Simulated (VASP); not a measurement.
System: AlPtAu (cadmium iodide prototype, strained and with displaced atoms), 3 atoms in the cell.

Computed with PBE with spin–orbit coupling, plane waves, standard recommended PAW potentials in VASP.

Cutoff 312 eV; orbitals from an earlier step on the same cell; potentials Al Au Pt; PREC = Accurate; k-mesh 3×3×1 Γ-centred; Fermi–Dirac smearing of 0.15 eV.

```
Al Au Pt
1.0
     3.30336    0.07159   -0.06550
    -1.58968    3.04111    0.05478
    -0.10697    0.04154    5.36352
Al Au Pt
1 1 1
Direct
  0.46610 0.26416 0.31038
  0.75501 0.90298 0.56015
  0.11573 0.58121 0.05659
```

(1) What pressure does the calculation give?

(2) Which atom feels the largest force? Give all forces.

(3) Metal or insulator on this mesh?

Answers

(1) The pressure is 15.09 GPa, so at these settings the cell is compressed and would expand.

(2) Au2, 4.162 eV/Å.

```tsv
atom	Fx (eV/Å)	Fy (eV/Å)	Fz (eV/Å)
Al1	-0.756	-0.570	-1.961
Au2	1.293	-0.300	3.945
Pt3	-0.537	0.870	-1.984
```

(3) No gap opens on the mesh: metallic.

VASP prints the stress at a fixed plane-wave basis, so it holds the Pulay stress of this cutoff.

The k-mesh is coarse, so these values belong to this mesh and can lie far from the converged ones. The elements were drawn onto a prototype; most such cells aren't known phases.

The VASP run behind this (3 atoms in its input) took 15 s on one MPI rank (processor not recorded). Command: `vasp_ncl`. The host was shared with other jobs.
